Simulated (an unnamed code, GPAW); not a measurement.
# A 8-layer slab of K(100): converging a work function, part 2 of 3

How do cutoff, mesh, smearing and the dipole layer change the work function of a 8-layer slab of K(100)?

GPAW 26.7.0 and the unnamed code; unnamed-code plane waves; slab in vacuum with a dipole correction, relaxation (the session's first sound run).

So far, upper work function (eV): step 2 (relaxation) 2.23.

## (3) The slab's potential

With the geometry fixed, the planar mean of the potential gives the vacuum level on each side.

This step: GPAW, PAW setups; slab in vacuum (GPAW 26.7.0).

Contents of run.py:

```python
import json
import numpy as np
from ase import Atoms
from gpaw import GPAW, PW

slab = Atoms(
    ['K', 'K', 'K', 'K', 'K', 'K', 'K', 'K'],
    positions=[
        [2.61500, 2.61500, 7.00000],
        [0.00000, 0.00000, 9.61500],
        [2.61500, 2.61500, 12.23000],
        [0.00000, 0.00000, 14.84500],
        [2.61500, 2.61500, 17.53127],
        [0.00000, 0.00000, 20.21225],
        [2.61500, 2.61500, 22.86592],
        [-0.00000, 0.00000, 25.58256]],
    cell=[[5.23, 0.0, 0.0], [0.0, 5.23, 0.0], [0.0, 0.0, 32.305]],
    pbc=[True, True, False])

slab.calc = GPAW(mode=PW(400), xc='PBE', kpts={'size': (6, 6, 1), 'gamma': True},
                 occupations={'name': 'fermi-dirac', 'width': 0.1}, nbands='160%',
                 convergence={'density': 1e-05}, maxiter=200,
                 poissonsolver={'dipolelayer': 'xy'},
                 symmetry={'tolerance': 1e-3}, txt='slab.txt')
result = {}
energy = slab.get_potential_energy()
fermi = slab.calc.get_fermi_level()
v = slab.calc.get_electrostatic_potential().mean((0, 1)) - fermi
n = slab.calc.get_pseudo_density().mean((0, 1))
L = slab.cell[2, 2]
z = np.arange(len(v)) * L / len(v)
low, high = slab.positions[:, 2].min(), slab.positions[:, 2].max()
below, above = np.interp([low - 4.8, high + 4.8], z, v)
slopes = [np.interp(x, z, np.gradient(v, z)) for x in (low - 4.8, high + 4.8)]
eps = np.array([[slab.calc.get_eigenvalues(k, s) for k in range(len(slab.calc.get_ibz_k_points()))]
                for s in range(slab.calc.get_number_of_spins())]) - fermi
top, bottom = eps[eps < 0].max(), eps[eps > 0].min()
dipole = slab.get_dipole_moment()[2]
print(f'energy {energy:.4f} eV, Fermi level {fermi:.4f} eV, dipole {dipole:.5f} e A')
print(f'potential 4.8 A off the faces, from the Fermi level: lower {below:.4f} eV, upper {above:.4f} eV')
print(f'slope of the potential there: lower {slopes[0]:.5f}, upper {slopes[1]:.5f} eV/A')
print(f'nearest levels on the mesh: {top:.4f} and {bottom:.4f} eV')
print('magnetic moment', round(slab.get_magnetic_moment(), 3))
result.update(energy=energy, fermi=fermi, dipole=dipole, below=below, above=above, slopes=slopes, edges=[top, bottom],
              z=z.tolist(), v=v.tolist(), n=n.tolist(), positions=slab.positions.tolist(),
              forces=slab.get_forces(apply_constraint=False).tolist(), moments=slab.get_magnetic_moments().tolist())
json.dump(result, open('result.json', 'w'))
```

Command:

```console
OMP_NUM_THREADS=1 OPENBLAS_NUM_THREADS=1 python run.py
```

Log:

```text
energy -9.0070 eV, Fermi level -0.0285 eV, dipole 0.00067 e A
potential 4.8 A off the faces, from the Fermi level: lower 2.2357 eV, upper 2.2320 eV
slope of the potential there: lower -0.00793, upper 0.00781 eV/A
nearest levels on the mesh: -0.0347 and 0.0271 eV
magnetic moment 0.0
```

This step gave:

```yaml
dipole_along_the_normal: 6.72e-4 e·Å
levels_nearest_the_fermi_level_on_the_mesh: -0.03471, 0.02712 eV from the Fermi level
upper_work_function: 2.232 eV
```

The electrostatic potential energy of an electron (without an applied field's), less the Fermi level, planar mean oscillates, so the rows of the table below give means over windows of 2.69 Å about each position, cut where the curve ends. Its maxima inside the range that stand out by 2 % of the span (Å: eV): 8.3: 0.920, 10.9: 0.903, 13.6: 0.906, 16.2: 1.02, 18.8: 0.996, 21.5: 0.952, 24.2: 1.07. Its minima: 7.0: -4.81, 9.6: -4.62, 12.3: -4.61, 14.9: -4.65, 17.6: -4.64, 20.2: -4.62, 22.8: -4.61, 25.6: -4.76.

The electrostatic potential energy of an electron (without an applied field's), less the Fermi level, planar mean by z; means over each step:

```
z (Å)  electrostatic potential energy of an electron (without an applied field's), less the Fermi level, planar mean (eV)
 1.34                                                                                                                2.24
 4.04                                                                                                                2.09
 6.73                                                                                                               -1.02
 9.42                                                                                                               -1.04
12.11                                                                                                               -1.05
14.80                                                                                                               -1.04
17.48                                                                                                               -1.01
20.18                                                                                                               -1.02
22.87                                                                                                               -1.00
25.56                                                                                                               -1.06
28.25                                                                                                                2.00
30.94                                                                                                                2.23
```

The pseudo valence density, planar mean oscillates, so the rows of the table below give means over windows of 2.58 Å about each position, cut where the curve ends. Its maxima inside the range that stand out by 2 % of the span (Å: e/Å³): 7.1: 0.278, 9.7: 0.285, 12.3: 0.289, 14.9: 0.291, 17.4: 0.283, 20.2: 0.290, 22.8: 0.289, 25.6: 0.287. Its minima: 8.4: 0.0265, 11.0: 0.0249, 13.6: 0.0247, 16.2: 0.0231, 19.0: 0.0235, 21.5: 0.0234, 24.1: 0.0240.

Table of pseudo valence density, planar mean by z; means over each step:

z (Å), pseudo valence density, planar mean (e/Å³) and a bar:
```
     1.29      0.000 
     3.87      0.001 
     6.45      0.117 ############################
     9.03      0.127 ##############################
    11.61      0.126 ##############################
    14.19      0.126 ##############################
    16.77      0.123 #############################
    19.35      0.121 #############################
    21.93      0.122 #############################
    24.51      0.116 ###########################
    27.09      0.041 ##########
    29.67      0.000
```

The potential is flat to 0.008 eV/Å where it is read, so the vacuum is wide enough. The geometry is the other program's minimum; here the largest force on a free atom is 0.0015 eV/Å.

## (4) Cutoff 200

The cutoff limits how sharply the smooth valence waves can vary, which tells mostly near the atoms.

run.py, as its differences from that of step 3:

```diff
@@ -19,3 +19,3 @@
 
-slab.calc = GPAW(mode=PW(400), xc='PBE', kpts={'size': (6, 6, 1), 'gamma': True},
+slab.calc = GPAW(mode=PW(200), xc='PBE', kpts={'size': (6, 6, 1), 'gamma': True},
                  occupations={'name': 'fermi-dirac', 'width': 0.1}, nbands='160%',
```

Log:

```text
energy -4.3412 eV, Fermi level -0.0221 eV, dipole 0.00121 e A
potential 4.8 A off the faces, from the Fermi level: lower 2.2368 eV, upper 2.2320 eV
slope of the potential there: lower -0.00803, upper 0.00807 eV/A
nearest levels on the mesh: -0.0353 and 0.0267 eV
magnetic moment 0.0
```

The run finished. A setting was moved off its sound value on purpose, so it serves as a test and not as the result.

The fault put into the input: a cutoff under that of the base run: the energy of the cell lies 4.7 eV from the base value (ecut = 200).

Side by side:

```
                quantity  this run  sound run  difference
upper work function (eV)    2.2320     2.2320     -4.5e-5
lower work function (eV)    2.2368     2.2357     0.00107
```

## (5) Cutoff 300

The cutoff limits how sharply the smooth valence waves can vary, which tells mostly near the atoms.

run.py, as its differences from that of step 4:

```diff
@@ -19,3 +19,3 @@
 
-slab.calc = GPAW(mode=PW(200), xc='PBE', kpts={'size': (6, 6, 1), 'gamma': True},
+slab.calc = GPAW(mode=PW(300), xc='PBE', kpts={'size': (6, 6, 1), 'gamma': True},
                  occupations={'name': 'fermi-dirac', 'width': 0.1}, nbands='160%',
```

Log:

```text
energy -7.0866 eV, Fermi level -0.0234 eV, dipole 0.00110 e A
potential 4.8 A off the faces, from the Fermi level: lower 2.2382 eV, upper 2.2332 eV
slope of the potential there: lower -0.00804, upper 0.00796 eV/A
nearest levels on the mesh: -0.0348 and 0.0271 eV
magnetic moment 0.0
```

The run finished. A setting was moved off its sound value on purpose, so it serves as a test and not as the result.

The fault put into the input: a cutoff under that of the base run: the energy of the cell lies 1.9 eV from the base value (ecut = 300).

The two runs compared:

```
                quantity  this run  sound run  difference
upper work function (eV)    2.2332     2.2320     0.00112
lower work function (eV)    2.2382     2.2357     0.00245
```

## (6) Cutoff 700: ecut = 700

The cutoff limits how sharply the smooth valence waves can vary, which tells mostly near the atoms.

run.py, as its differences from that of step 5:

```diff
@@ -19,3 +19,3 @@
 
-slab.calc = GPAW(mode=PW(300), xc='PBE', kpts={'size': (6, 6, 1), 'gamma': True},
+slab.calc = GPAW(mode=PW(700), xc='PBE', kpts={'size': (6, 6, 1), 'gamma': True},
                  occupations={'name': 'fermi-dirac', 'width': 0.1}, nbands='160%',
```

Log:

```text
energy -9.3954 eV, Fermi level -0.0292 eV, dipole 0.00075 e A
potential 4.8 A off the faces, from the Fermi level: lower 2.2346 eV, upper 2.2303 eV
slope of the potential there: lower -0.00786, upper 0.00774 eV/A
nearest levels on the mesh: -0.0347 and 0.0270 eV
magnetic moment 0.0
```

Numbers from this step:

```
dipole along the normal                    : 7.49e-4 e·Å
levels nearest the Fermi level on the mesh : -0.03473, 0.02701 eV from the Fermi level
upper work function                        : 2.230 eV
lower work function                        : 2.235 eV
```

The electrostatic potential energy of an electron (without an applied field's), less the Fermi level, planar mean oscillates, so the rows of the table below give means over windows of 2.67 Å about each position, cut where the curve ends. Its maxima inside the range that stand out by 2 % of the span (Å: eV): 8.3: 0.925, 10.9: 0.908, 13.6: 0.908, 16.2: 1.02, 18.9: 0.998, 21.6: 0.951, 24.2: 1.07. Its minima: 7.0: -4.80, 9.6: -4.64, 12.2: -4.63, 14.9: -4.65, 17.6: -4.53, 20.2: -4.63, 22.9: -4.63, 25.5: -4.72.

Electrostatic potential energy of an electron (without an applied field's), less the Fermi level, planar mean against z; means over each step:

```
z (Å)  electrostatic potential energy of an electron (without an applied field's), less the Fermi level, planar mean (eV)
 1.33                                                                                                                2.24
 4.00                                                                                                                2.10
 6.67                                                                                                               -1.01
 9.34                                                                                                               -1.05
12.02                                                                                                               -1.07
14.68                                                                                                               -1.05
17.36                                                                                                               -1.03
20.02                                                                                                               -1.03
22.70                                                                                                               -1.02
25.37                                                                                                               -1.09
28.04                                                                                                                1.92
30.70                                                                                                                2.23
```

The pseudo valence density, planar mean oscillates, so the rows of the table below give means over windows of 2.58 Å about each position, cut where the curve ends. Its maxima inside the range that stand out by 2 % of the span (Å: e/Å³): 6.9: 0.286, 9.7: 0.285, 12.3: 0.289, 14.9: 0.291, 17.6: 0.285, 20.2: 0.291, 22.9: 0.286, 25.5: 0.285. Its minima: 8.2: 0.0260, 11.0: 0.0248, 13.6: 0.0246, 16.2: 0.0231, 18.9: 0.0229, 21.5: 0.0237, 24.2: 0.0231.

Pseudo valence density, planar mean against z; means over each step:

```
z (Å)  pseudo valence density, planar mean (e/Å³)
 1.29                                      3.0e-5
 3.87                                     0.00127
 6.45                                       0.117
 9.03                                       0.127
11.61                                       0.126
14.19                                       0.126
16.77                                       0.123
19.35                                       0.122
21.93                                       0.122
24.51                                       0.116
27.09                                      0.0408
29.67                                      3.5e-4
```

The upper face's work function is 2.230 eV, against 2.232 eV in the first plane-wave PBE run at this geometry.

## (7) K mesh 2×2

The mesh in the plane samples the bands: a metal's Fermi level needs it dense, and band edges must lie on it.

run.py, as its differences from that of step 6:

```diff
@@ -19,3 +19,3 @@
 
-slab.calc = GPAW(mode=PW(700), xc='PBE', kpts={'size': (6, 6, 1), 'gamma': True},
+slab.calc = GPAW(mode=PW(400), xc='PBE', kpts={'size': (2, 2, 1), 'gamma': True},
                  occupations={'name': 'fermi-dirac', 'width': 0.1}, nbands='160%',
```

Log:

```text
energy -8.5400 eV, Fermi level -0.0534 eV, dipole 0.00080 e A
potential 4.8 A off the faces, from the Fermi level: lower 2.2101 eV, upper 2.2056 eV
slope of the potential there: lower -0.00931, upper 0.00923 eV/A
nearest levels on the mesh: -0.0696 and 0.1060 eV
magnetic moment 0.0
```

The run finished with changed settings (kpts = [2, 2]); it serves as a test.

Side by side:

```
                quantity  this run  sound run  difference
upper work function (eV)    2.2056     2.2320     -0.0265
lower work function (eV)    2.2101     2.2357     -0.0256
```

## (8) K mesh 4×4

The mesh in the plane samples the bands: a metal's Fermi level needs it dense, and band edges must lie on it.

run.py, as its differences from that of step 7:

```diff
@@ -19,3 +19,3 @@
 
-slab.calc = GPAW(mode=PW(400), xc='PBE', kpts={'size': (2, 2, 1), 'gamma': True},
+slab.calc = GPAW(mode=PW(400), xc='PBE', kpts={'size': (4, 4, 1), 'gamma': True},
                  occupations={'name': 'fermi-dirac', 'width': 0.1}, nbands='160%',
```

Log:

```text
energy -8.9451 eV, Fermi level -0.0711 eV, dipole 0.00069 e A
potential 4.8 A off the faces, from the Fermi level: lower 2.2523 eV, upper 2.2485 eV
slope of the potential there: lower -0.00812, upper 0.00801 eV/A
nearest levels on the mesh: -0.0383 and 0.1174 eV
magnetic moment 0.0
```

The run finished with changed settings (kpts = [4, 4]); it serves as a test.

Side by side:

```
                quantity  this run  sound run  difference
upper work function (eV)    2.2485     2.2320      0.0165
lower work function (eV)    2.2523     2.2357      0.0166
```

## (9) K mesh 9×9: kpts = [9, 9]

The mesh in the plane samples the bands: a metal's Fermi level needs it dense, and band edges must lie on it.

run.py, as its differences from that of step 8:

```diff
@@ -19,3 +19,3 @@
 
-slab.calc = GPAW(mode=PW(400), xc='PBE', kpts={'size': (4, 4, 1), 'gamma': True},
+slab.calc = GPAW(mode=PW(400), xc='PBE', kpts={'size': (9, 9, 1), 'gamma': True},
                  occupations={'name': 'fermi-dirac', 'width': 0.1}, nbands='160%',
```

Log:

```text
energy -8.9925 eV, Fermi level -0.0301 eV, dipole 0.00063 e A
potential 4.8 A off the faces, from the Fermi level: lower 2.2425 eV, upper 2.2391 eV
slope of the potential there: lower -0.00797, upper 0.00784 eV/A
nearest levels on the mesh: -0.0485 and 0.0102 eV
magnetic moment 0.0
```

Numbers from this step:

```yaml
dipole_along_the_normal: 6.33e-4 e·Å
levels_nearest_the_fermi_level_on_the_mesh: -0.04850, 0.01023 eV from the Fermi level
upper_work_function: 2.239 eV
lower_work_function: 2.243 eV
```

The upper face's work function is 2.239 eV, against 2.232 eV in the first plane-wave PBE run at this geometry.

## (10) Scheme Methfessel-Paxton of order 0 (Gaussian), smearing 0.2

Smearing changes the occupations near the Fermi level, and with them the level itself. Smearing helps the SCF of a metal converge, but it blurs occupations at band edges near the Fermi level.

run.py, as its differences from that of step 9:

```diff
@@ -19,4 +19,4 @@
 
-slab.calc = GPAW(mode=PW(400), xc='PBE', kpts={'size': (9, 9, 1), 'gamma': True},
-                 occupations={'name': 'fermi-dirac', 'width': 0.1}, nbands='160%',
+slab.calc = GPAW(mode=PW(400), xc='PBE', kpts={'size': (6, 6, 1), 'gamma': True},
+                 occupations={'name': 'methfessel-paxton', 'width': 0.2}, nbands='160%',
                  convergence={'density': 1e-05}, maxiter=200,
```

Log:

```text
energy -9.0087 eV, Fermi level -0.0216 eV, dipole 0.00073 e A
potential 4.8 A off the faces, from the Fermi level: lower 2.2208 eV, upper 2.2167 eV
slope of the potential there: lower -0.00784, upper 0.00773 eV/A
nearest levels on the mesh: -0.0378 and 0.0240 eV
magnetic moment 0.0
```

Numbers from this step:

```yaml
dipole_along_the_normal: 7.31e-4 e·Å
levels_nearest_the_fermi_level_on_the_mesh: -0.03776, 0.02404 eV from the Fermi level
upper_work_function: 2.217 eV
lower_work_function: 2.221 eV
```

The electrostatic potential energy of an electron (without an applied field's), less the Fermi level, planar mean oscillates, so the rows of the table below give means over windows of 2.69 Å about each position, cut where the curve ends. Its maxima inside the range that stand out by 2 % of the span (Å: eV): 8.3: 0.920, 10.9: 0.899, 13.6: 0.902, 16.2: 1.02, 18.8: 0.992, 21.5: 0.947, 24.2: 1.07. Its minima: 7.0: -4.82, 9.6: -4.62, 12.3: -4.61, 14.9: -4.66, 17.6: -4.65, 20.2: -4.63, 22.8: -4.61, 25.6: -4.77.

Electrostatic potential energy of an electron (without an applied field's), less the Fermi level, planar mean against z; means over each step:

```
z (Å)  electrostatic potential energy of an electron (without an applied field's), less the Fermi level, planar mean (eV)
 1.34                                                                                                                2.22
 4.04                                                                                                                2.08
 6.73                                                                                                               -1.02
 9.42                                                                                                               -1.04
12.11                                                                                                               -1.06
14.80                                                                                                               -1.04
17.48                                                                                                               -1.02
20.18                                                                                                               -1.03
22.87                                                                                                               -1.00
25.56                                                                                                               -1.06
28.25                                                                                                                1.99
30.94                                                                                                                2.22
```

The upper face's work function is 2.217 eV, against 2.232 eV in the first plane-wave PBE run at this geometry.

[end of part 2 of 3]

[Logs are printed without paths, hosts, clocks, repeated set-up lines and the standing remarks that a program may print on its own settings, such as how far it seeks lower states.]

[Hosts, paths, dates, database ids (printed as entryN), source tags and the programs' standing remarks are cut or masked in the printed files.]
